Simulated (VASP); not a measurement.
The system is InHg.

```
In Hg
1.0
     3.31875    0.00000    0.00000
    -1.65937    2.87412    0.00000
     0.00000    0.00000    5.02124
In Hg
1 1
Direct
  0.66667 0.33333 0.00000
  0.00000 0.00000 0.50000
```

The cell was built by a generator and needn't be a form met in nature.

```yaml
Program: VASP 6.6.1
Task: relaxation of cell and atoms
Functional: PBE
Potentials_or_basis: VASP PAW PBE potentials, release 64 (In_d, Hg)
Cutoff: 600 eV
k_mesh: 9 × 9 × 6
Occupations: methfessel-paxton, width 0.2 eV
Spin: no spin polarisation
```

At the start: pressure 5.2 GPa; volume 23.95 Å³/atom.

Question: How do energy, volume and symmetry change on relaxing?

Answer: Over 12 steps the energy falls by 48.2 meV/atom and the volume is 27.20 Å³/atom (+13.6 %); space group P-6m2 (No. 187, to 0.05 Å).

The path:
```
step  energy change (eV)  largest force (eV/Å)  pressure (GPa)  volume (Å³)
   1              0.0000                0.0000            5.22        47.90
   2             -0.0875                0.0000            0.36        53.50
   3             -0.0884                0.0000            0.03        54.22
   4             -0.0883                0.0000           -0.09        54.36
   5             -0.0892                0.0000           -0.11        54.38
   6             -0.0920                0.0000           -0.09        54.44
   7             -0.0962                0.0000           -0.07        54.52
   8             -0.0814                0.0000            0.24        54.54
   9             -0.0964                0.0000           -0.02        54.53
  10             -0.0964                0.0000           -0.07        54.53
  11             -0.0964                0.0000            0.08        54.23
  12             -0.0964                0.0000            0.00        54.40
```

Final structure:
```cif
data_structure
_symmetry_space_group_name_H-M 'P 1'
_symmetry_Int_Tables_number 1
_cell_length_a 3.5430
_cell_length_b 3.5430
_cell_length_c 5.0042
_cell_angle_alpha 90.000
_cell_angle_beta 90.000
_cell_angle_gamma 120.000
_cell_volume 54.40
loop_
_atom_site_label
_atom_site_type_symbol
_atom_site_fract_x
_atom_site_fract_y
_atom_site_fract_z
_atom_site_occupancy
In1 In 0.66667 0.33333 0.00000 1
Hg1 Hg 0.00000 0.00000 0.50000 1
```

The PBE cell relaxation behind this (2 atoms in its input) took 1.9 min of wall time on one MPI rank of Intel Xeon 6975P-C (Granite Rapids). The command was `mpirun -np 1 vasp_std > vasp.out`. The host was shared with other jobs, which can slow a run.
